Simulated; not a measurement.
**Electron scattering at the Σ3 (112) boundary in fcc Al with W (substitutional)**

Wanted: what the Σ3 (112) boundary in fcc Al with W (substitutional) costs an interconnect.

Program: an electronic-structure code. Level of theory: plane-wave DFT, PBE, PAW files; relaxation of a bicrystal slab with its lowest layers held; PAW set soft_1, in the first sound run; inputs show where later runs differ. Results are calculated unless marked as measured.

### Step 1. The structure

The cell holds 23 atoms: 22 Al and 1 W. Cell: a = 2.862 Å, b = 7.011 Å, c = 30.005 Å, α = 90.0°, β = 90.0°, γ = 90.0°. It derives from Al. built on the (1 1 2) plane; 2 overlapping atoms removed and the grains opened by 0 Å. Vacuum lies along c.

### Step 2. Relaxing the bicrystal

The boundary is built by mirroring the lower grain in the boundary plane and removing any atoms that overlap; then the W is put in at the boundary. A thin bicrystal slab is relaxed first, with the lowest layers held and the upper grain free to shift and open.

Input file input.yaml:

```yaml
crystal:
  lattice:
    - [2.862347037, 0.0, 0.0]
    - [0.0, 7.0112897075, 0.0]
    - [0.0, 0.0, 30.0046335726]
  atoms:
    - { symbol: Al, position: [0.0, 0.3333333334, 0.1666409286] }
    - { symbol: Al, position: [0.5, 0.0, 0.1941796224] }
    - { symbol: Al, position: [0.0, 0.6666666667, 0.2217183161] }
    - { symbol: Al, position: [0.5, 0.3333333334, 0.2492570099] }
    - { symbol: Al, position: [1.0, 0.0, 0.2767957037] }
    - { symbol: Al, position: [0.5, 0.6666666667, 0.3043343975] }
    - { symbol: Al, position: [0.0, 0.3333333334, 0.3318730913] }
    - { symbol: Al, position: [0.5, 0.0, 0.3594117851] }
    - { symbol: Al, position: [0.0, 0.6666666667, 0.3869504789] }
    - { symbol: Al, position: [0.5, 0.3333333333, 0.4144891727] }
    - { symbol: W, position: [0.0, 0.0, 0.4420278665] }
    - { symbol: Al, position: [0.0, 0.6666666667, 0.497105254] }
    - { symbol: Al, position: [0.5, 0.0, 0.5246439478] }
    - { symbol: Al, position: [0.0, 0.3333333334, 0.5521826416] }
    - { symbol: Al, position: [0.5, 0.6666666667, 0.5797213354] }
    - { symbol: Al, position: [1.0, 0.0, 0.6072600292] }
    - { symbol: Al, position: [0.5, 0.3333333334, 0.634798723] }
    - { symbol: Al, position: [0.0, 0.6666666667, 0.6623374168] }
    - { symbol: Al, position: [0.5, 0.0, 0.6898761106] }
    - { symbol: Al, position: [0.0, 0.3333333334, 0.7174148043] }
    - { symbol: Al, position: [0.5, 0.6666666667, 0.7449534981] }
    - { symbol: Al, position: [1.0, 1.0e-10, 0.7724921919] }
    - { symbol: Al, position: [0.5, 0.3333333334, 0.8000308857] }
kpoints:
  mp_grid: { grid: [8, 4, 1] }
hamiltonian:
  xc: pbe
  pseudopotentials: { kind: paw, paw: { folder: soft_1 } }
scf:
  occupations: { method: fermi_dirac, width: 0.1 }
relax:
  f_tol: 0.03
  max_steps: 80
  constraints: [{ sites: [0, 1, 2, 3] }]
```

Command:

```console
$ dft run input.yaml --threads 4 --pin off --max-ram 15360MiB --backend cpu --events-out ev --progress --plain --runs-dir out
```

Numbers of over 12 decimals in the logs are rounded to 6 here.

The program printed:

```text
Engine: dft, aarch64-unknown-linux-gnu
Pseudopotentials: kind: paw
Pseudopotential: Al, paw, valence charge 3, recommended cutoff 420 eV (normal), soft_1/Al.paw
Pseudopotential: W, paw, valence charge 14, recommended cutoff 420 eV (normal), soft_1/W.paw
Functional definition: PBE
  parameter kappa = 0.804
  parameter beta = 0.066725
  exchange = pbe_x(kappa = kappa, mu = beta*pi^2/3)
  correlation = pbe_c(beta = beta)
Crystal: 23 atoms, lattice volume = 602.155 Å³
Basis set: ecut = 420 eV, 11819 PW (Γ), exchange–correlation on 40×96×432 points (8 copies of the dense FFT grid, shifted against one another)
Bands: 63, of which v1, the nominal top of the filled ones, is band 40 counted from 1 (39 counted from 0)
Symmetry: 2 space group operations
Space group: Pm (ITA 6), of the structure as read, at distance tolerance 8.4e-5 Å
k-points: 15 of 32 (time reversal used)
Non-local potential: Al, projectors of the file, l = 0: 2, l = 1: 2, l = 2: 1
Non-local potential: W, projectors of the file, l = 0: 3, l = 1: 2, l = 2: 2, l = 3: 1
PAW form: soft (Blöchl's): semilocal exchange-correlation on the pseudo side does not see the compensation charge
PAW one-centre angular grid: Al, 110 points (default); XC on 64 Gauss nodes
PAW one-centre angular grid: W, 590 points (default); XC on 64 Gauss nodes
Initial density: superposition of atomic densities (neutral atoms: chi_scale 0, normalization atom)
Initial wavefunctions: pseudopotential atomic-orbital guess
Functional: x = pbe(κ = 0.804, μ = 0.219515), c = pbe(β = 0.066725)
SCF iter   1: F=—  HF=-22210.248358 eV  |F-HF|=—  |Δ(HF+E_count)|=         —  Δρ=2.27e-2  dr2=3.60e1  ethr=3.10e-3  ⟨swp⟩=9.1  Hψ=5441  notcnv=0  defer=9
preconditioner: auto → LDOS  [metal: Δε(μ)=0.033 eV  Ē_g=6.303 eV  σ=0.100 eV  W_gap=0.08  n_scr=66 (ndim 8)  ℏωp=12.8 eV  f_vac=0.243  D(μ)=9.35/eV (n_scr^D=42)  β→1.0]
SCF iter   2: F=—  HF=-22207.683883 eV  |F-HF|=—  |Δ(HF+E_count)|=    2.56e0  Δρ=1.01e-2  dr2=5.93e0  ethr=3.10e-3  ⟨swp⟩=6.6  Hψ=2771  notcnv=0  defer=45
SCF iter   3: F=—  HF=-22207.349440 eV  |F-HF|=—  |Δ(HF+E_count)|=   3.34e-1  Δρ=2.16e-3  dr2=1.24e-1  ethr=3.10e-3  ⟨swp⟩=5.3  Hψ=2019  notcnv=0  defer=39
SCF iter   4: F=—  HF=-22207.337124 eV  |F-HF|=—  |Δ(HF+E_count)|=   1.23e-2  Δρ=5.80e-4  dr2=7.03e-3  ethr=1.55e-4  ⟨swp⟩=3.7  Hψ=1727  notcnv=0  defer=39
SCF iter   5: F=—  HF=-22207.337261 eV  |F-HF|=—  |Δ(HF+E_count)|=   1.37e-4  Δρ=1.81e-4  dr2=9.39e-4  ethr=8.79e-6  ⟨swp⟩=2.5  Hψ=1576  notcnv=0  defer=38
SCF iter   6: F=-22207.337226 eV  HF=-22207.337232 eV  |F-HF|=5.83e-6  |Δ(HF+E_count)|=   2.94e-5  Δρ=3.95e-5  dr2=2.22e-5  ethr=2.81e-8  ⟨swp⟩=4.3  Hψ=4013  notcnv=0
SCF 1 converged in 6 iterations: F = -22207.337226 eV  dr2 = 2.22e-5
  greatest PAW one-centre occupation: 0.999 electrons in one spin orbital (limit 2), on the W atom at site 10 (counted from 0), in its partial waves of l = 0
relax step   1: F+E_penalty+E_count = -22207.33722590 eV  Δ(F+E_penalty+E_count) = +0.000e0 eV  max|allowed force component| = 9.072e-1 eV/Å  Δτ_max = 0.0000 Å  (6 SCF iters, dr2 threshold 2.25e-5 eV, accepted)
Initial density: handed on by an earlier stage of this run
Initial wavefunctions: those handed on with the density
SCF iter   1: F=—  HF=-22207.991945 eV  |F-HF|=—  |Δ(HF+E_count)|=         —  Δρ=7.47e-3  dr2=2.65e0  ethr=3.10e-3  ⟨swp⟩=5.5  Hψ=2913  notcnv=0  defer=20
preconditioner: auto → LDOS  [metal: Δε(μ)=0.038 eV  Ē_g=6.155 eV  σ=0.100 eV  W_gap=0.10  n_scr=66 (ndim 8)  ℏωp=12.8 eV  f_vac=0.256  D(μ)=9.66/eV (n_scr^D=42)  β→1.0]
SCF iter   2: F=—  HF=-22207.815715 eV  |F-HF|=—  |Δ(HF+E_count)|=   1.76e-1  Δρ=2.13e-3  dr2=1.73e-1  ethr=3.10e-3  ⟨swp⟩=1.8  Hψ=1156  notcnv=0  defer=29
SCF iter   3: F=—  HF=-22207.804828 eV  |F-HF|=—  |Δ(HF+E_count)|=   1.09e-2  Δρ=5.35e-4  dr2=1.19e-2  ethr=2.17e-4  ⟨swp⟩=2.2  Hψ=1425  notcnv=0  defer=37
SCF iter   4: F=—  HF=-22207.803621 eV  |F-HF|=—  |Δ(HF+E_count)|=   1.21e-3  Δρ=1.61e-4  dr2=5.04e-4  ethr=1.49e-5  ⟨swp⟩=2.2  Hψ=1459  notcnv=0  defer=35
SCF iter   5: F=-22207.803537 eV  HF=-22207.803543 eV  |F-HF|=6.05e-6  |Δ(HF+E_count)|=   7.84e-5  Δρ=3.26e-5  dr2=1.18e-5  ethr=6.43e-8  ⟨swp⟩=3.9  Hψ=3926  notcnv=0
SCF 2 converged in 5 iterations: F = -22207.803537 eV  dr2 = 1.18e-5
relax step   2: F+E_penalty+E_count = -22207.80353702 eV  Δ(F+E_penalty+E_count) = -4.663e-1 eV  max|allowed force component| = 3.741e-1 eV/Å  Δτ_max = 0.1949 Å  (5 SCF iters, dr2 threshold 5.14e-5 eV, accepted)
iter 1 solved again at ethr=1.88e-3 eV; its pass at ethr=3.10e-3 eV (dr2=1.50e0 eV) is discarded
SCF iter   1: F=—  HF=-22208.082307 eV  |F-HF|=—  |Δ(HF+E_count)|=         —  Δρ=4.63e-3  dr2=1.51e0  ethr=1.88e-3  ⟨swp⟩=1.0  Hψ=4168  notcnv=0  defer=36
preconditioner: auto → LDOS  [metal: Δε(μ)=0.034 eV  Ē_g=6.179 eV  σ=0.100 eV  W_gap=0.09  n_scr=66 (ndim 8)  ℏωp=12.8 eV  f_vac=0.263  D(μ)=9.94/eV (n_scr^D=46)  β→1.0]
SCF iter   2: F=—  HF=-22208.015553 eV  |F-HF|=—  |Δ(HF+E_count)|=   6.68e-2  Δρ=1.30e-3  dr2=3.33e-2  ethr=1.88e-3  ⟨swp⟩=1.5  Hψ=990  notcnv=0  defer=36
SCF iter   3: F=—  HF=-22208.012098 eV  |F-HF|=—  |Δ(HF+E_count)|=   3.46e-3  Δρ=6.11e-4  dr2=7.37e-3  ethr=4.16e-5  ⟨swp⟩=2.4  Hψ=1734  notcnv=0  defer=38
SCF iter   4: F=—  HF=-22208.010893 eV  |F-HF|=—  |Δ(HF+E_count)|=   1.20e-3  Δρ=1.61e-4  dr2=5.65e-4  ethr=9.21e-6  ⟨swp⟩=2.0  Hψ=1598  notcnv=0  defer=44
SCF iter   5: F=—  HF=-22208.010799 eV  |F-HF|=—  |Δ(HF+E_count)|=   9.39e-5  Δρ=3.24e-5  dr2=1.47e-5  ethr=7.06e-7  ⟨swp⟩=2.0  Hψ=1508  notcnv=0  defer=44
SCF iter   6: F=-22208.010801 eV  HF=-22208.010801 eV  |F-HF|=6.74e-8  |Δ(HF+E_count)|=   2.18e-6  Δρ=1.02e-5  dr2=1.25e-6  ethr=1.09e-8  ⟨swp⟩=4.9  Hψ=3031  notcnv=0
SCF 3 converged in 6 iterations: F = -22208.010801 eV  dr2 = 1.25e-6
relax step   3: F+E_penalty+E_count = -22208.01080089 eV  Δ(F+E_penalty+E_count) = -2.073e-1 eV  max|allowed force component| = 2.746e-1 eV/Å  Δτ_max = 0.1923 Å  (6 SCF iters, dr2 threshold 8.75e-6 eV, accepted)
[...]
relax step   4: F+E_penalty+E_count = -22208.10491161 eV  Δ(F+E_penalty+E_count) = -9.411e-2 eV  max|allowed force component| = 1.499e-1 eV/Å  Δτ_max = 0.1900 Å  (6 SCF iters, dr2 threshold 1.28e-5 eV, accepted)
[...]
relax step   5: F+E_penalty+E_count = -22208.17252154 eV  Δ(F+E_penalty+E_count) = -6.761e-2 eV  max|allowed force component| = 5.190e-2 eV/Å  Δτ_max = 0.2000 Å  (6 SCF iters, dr2 threshold 6.70e-6 eV, accepted)
[...]
relax step   6: F+E_penalty+E_count = -22208.19459478 eV  Δ(F+E_penalty+E_count) = -2.207e-2 eV  max|allowed force component| = 4.582e-2 eV/Å  Δτ_max = 0.1951 Å  (7 SCF iters, accepted)
SCF iter   1: F=—  HF=-22208.198277 eV  |F-HF|=—  |Δ(HF+E_count)|=         —  Δρ=8.30e-4  dr2=3.02e-2  ethr=3.82e-4  ⟨swp⟩=2.5  Hψ=2036  notcnv=0  defer=37
preconditioner: auto → LDOS  [metal: Δε(μ)=0.018 eV  Ē_g=6.267 eV  σ=0.100 eV  W_gap=0.05  n_scr=66 (ndim 8)  ℏωp=12.8 eV  f_vac=0.279  D(μ)=9.22/eV (n_scr^D=40)  β→1.0]
SCF iter   2: F=—  HF=-22208.196491 eV  |F-HF|=—  |Δ(HF+E_count)|=   1.79e-3  Δρ=2.37e-4  dr2=1.28e-3  ethr=3.77e-5  ⟨swp⟩=2.2  Hψ=1323  notcnv=0  defer=37
SCF iter   3: F=—  HF=-22208.196336 eV  |F-HF|=—  |Δ(HF+E_count)|=   1.55e-4  Δρ=6.78e-5  dr2=1.21e-4  ethr=1.60e-6  ⟨swp⟩=2.0  Hψ=1388  notcnv=0  defer=37
SCF iter   4: F=—  HF=-22208.196320 eV  |F-HF|=—  |Δ(HF+E_count)|=   1.59e-5  Δρ=1.68e-5  dr2=2.99e-6  ethr=1.51e-7  ⟨swp⟩=2.3  Hψ=1477  notcnv=0  defer=37
SCF iter   5: F=—  HF=-22208.196321 eV  |F-HF|=—  |Δ(HF+E_count)|=   1.45e-6  Δρ=6.25e-6  dr2=5.50e-7  ethr=3.74e-9  ⟨swp⟩=2.8  Hψ=1831  notcnv=0  defer=37
SCF iter   6: F=-22208.196321 eV  HF=-22208.196321 eV  |F-HF|=4.17e-9  |Δ(HF+E_count)|=   1.86e-8  Δρ=1.96e-6  dr2=3.81e-8  ethr=1.25e-10  ⟨swp⟩=3.5  Hψ=3676  notcnv=0
SCF 7 converged in 6 iterations: F = -22208.196321 eV  dr2 = 3.81e-8
relax step   7: F+E_penalty+E_count = -22208.19632121 eV  Δ(F+E_penalty+E_count) = -1.726e-3 eV  max|allowed force component| = 1.324e-2 eV/Å  Δτ_max = 0.0523 Å  (6 SCF iters, accepted)
SCF converged after 6 iterations
Free energy (F): -22208.196321 eV
Harris-Foulkes:  -22208.196321 eV  (|F-HF|=4.17e-9)
Internal energy: -22207.888796 eV  (E = F + TS)
E sigma→0 (E₀):  -22208.042559 eV
Entropy (-TS):   -0.307525 eV (-13.371 meV/atom)
Fermi energy:    3.864028 eV
--- Per-component energies (eV) ---
  E_band       = -360.222622
  E_kinetic    = 902.089980
  E_local      = -25210.950321  (includes V_loc(G=0)·N_el)
  E_nonlocal   = 196.656281
  E_hartree    = 12425.850310
  E_xc         = -1087.617536
  E_vxc        = -860.671582  (∫ρ·V_xc dr)
  E_paw        = -18904.484381  (= ΣΔE_a)
  E_vpaw       = -239.046293  (= ΣTr[D̂ρ^β])
  E_aug_tail   = 0.000105  (compensation charges beyond the density's cutoff)
  E_ewald      = 9470.566765
  E_smearing   = -0.307525  (= −TS)
  E_closure    = 0.000000  (closes the sum)
  Σ components = -22208.196321   (vs F -22208.196321, Δ=0.00e0)
--- Forces (eV/Å), atoms counted from 1 ---
  atom   1  Al    -0.00000000    -0.04657446     0.07419742
  atom   2  Al    -0.00000000     0.00149979    -0.01395396
  atom   3  Al     0.00000000     0.16957896    -0.21698845
  atom   4  Al    -0.00000000    -0.12068831     0.15394787
  atom   5  Al    -0.00000000     0.00130797     0.01323844
  atom   6  Al    -0.00000000     0.00293912    -0.00428348
  atom   7  Al     0.00000000     0.00153132    -0.00656808
  atom   8  Al     0.00000000    -0.01225735    -0.00970088
  atom   9  Al     0.00000000     0.00438556    -0.00210666
  atom  10  Al     0.00000000    -0.00171238    -0.00047047
  atom  11  W      0.00000000     0.00817750     0.00803115
  atom  12  Al     0.00000000    -0.00838376     0.00421532
  atom  13  Al     0.00000000     0.00636963     0.00576014
  atom  14  Al     0.00000000    -0.00698147    -0.00780256
  atom  15  Al    -0.00000000     0.00333706     0.00189902
  atom  16  Al    -0.00000000    -0.00297490    -0.00261929
  atom  17  Al     0.00000000     0.00143104     0.00172060
  atom  18  Al    -0.00000000    -0.00345954    -0.01024011
  atom  19  Al     0.00000000     0.00670331    -0.00143394
  atom  20  Al     0.00000000    -0.00262914     0.00403566
  atom  21  Al    -0.00000000    -0.00494507     0.00729062
  atom  22  Al    -0.00000000     0.00197751     0.00051156
  atom  23  Al    -0.00000000     0.00133959     0.00133913
  max |Σ_I F_I| component: 2.80e-5 eV/Å
--- Relaxed structure (7 steps of the walk, 7 accepted, 0 SCFs on fresh bases) ---
  F+E_penalty+E_count = -22208.19632121 eV   max|allowed force component| = 1.324e-2 eV/Å
  atoms:
    - { symbol: Al, position: [0.0, 0.3333333334, 0.1666409286] }
    - { symbol: Al, position: [0.500000, 0.0, 0.194180] }
    - { symbol: Al, position: [0.0, 0.666667, 0.221718] }
    - { symbol: Al, position: [0.500000, 0.3333333334, 0.249257] }
    - { symbol: Al, position: [1.000000, 0.00103557, 0.275776] }
    - { symbol: Al, position: [0.500000, 0.661325, 0.303547] }
    - { symbol: Al, position: [-1.8574650745384732e-18, 0.326503, 0.332300] }
    - { symbol: Al, position: [0.500000, -0.0071634, 0.356490] }
    - { symbol: Al, position: [-2.9171945105423623e-18, 0.655940, 0.386443] }
    - { symbol: Al, position: [0.500000, 0.333184, 0.431574] }
    - { symbol: W, position: [-1.4578408879120358e-18, -0.00536073, 0.431723] }
    - { symbol: Al, position: [-2.8350887410389077e-18, 0.656242, 0.476584] }
    - { symbol: Al, position: [0.500000, -0.013538, 0.507252] }
    - { symbol: Al, position: [-2.8087551658595245e-18, 0.323005, 0.527823] }
    - { symbol: Al, position: [0.500000, 0.655559, 0.559060] }
    - { symbol: Al, position: [1.000000, -0.00538035, 0.586999] }
    - { symbol: Al, position: [0.500000, 0.329001, 0.612649] }
    - { symbol: Al, position: [-1.958350607570168e-19, 0.665947, 0.642145] }
    - { symbol: Al, position: [0.500000, 0.000193187, 0.668691] }
    - { symbol: Al, position: [0, 0.333187, 0.693391] }
    - { symbol: Al, position: [0.500000, 0.669319, 0.726679] }
    - { symbol: Al, position: [1.000000, 0.00205034, 0.750549] }
    - { symbol: Al, position: [0.500000, 0.329922, 0.774414] }
```

The job ended after 91 s (4 threads of Arm Neoverse V1, shared host; peak memory 1.3 GiB; 6 min of CPU time).

Step by step:

| step | energy less that of the first step (eV) | largest force component (eV/Å) |
| --- | --- | --- |
| 1 | 0.0000 | 0.9072 |
| 2 | -0.4663 | 0.3741 |
| 3 | -0.6736 | 0.2746 |
| 4 | -0.7677 | 0.1499 |
| 5 | -0.8353 | 0.0519 |
| 6 | -0.8574 | 0.0458 |
| 7 | -0.8591 | 0.0132 |

The run keeps the 2 symmetry operations that it works with, so distortions that break them were not tested.

The atoms that moved most (Å):

| atom | dx | dy | dz | length |
| --- | --- | --- | --- | --- |
| Al23 | 0.000 | -0.024 | -0.769 | 0.769 |
| Al14 | 0.000 | -0.072 | -0.731 | 0.734 |
| Al20 | 0.000 | -0.001 | -0.721 | 0.721 |
| Al17 | 0.000 | -0.030 | -0.665 | 0.665 |
| Al22 | 0.000 | 0.014 | -0.658 | 0.659 |
| Al19 | 0.000 | 0.001 | -0.636 | 0.636 |
| Al15 | 0.000 | -0.078 | -0.620 | 0.625 |
| Al12 | 0.000 | -0.073 | -0.616 | 0.620 |

Numbers from this step:

* free energy: -22208.1963 eV
* energy at zero smearing: -22208.0426 eV
* Fermi energy: 3.864 eV

The largest force component on a free atom ends at 0.013 eV/Å, under the tolerance of 0.03, after 7 steps.

(Continued in part 2 of 2.)

[Logs are printed without paths, hosts, clocks, repeated set-up lines and the standing remarks that a program may print on its own settings, such as how far it seeks lower states.]

[Hosts, paths, dates, database ids (printed as entryN), source tags and the programs' standing remarks are cut or masked in the printed files.]
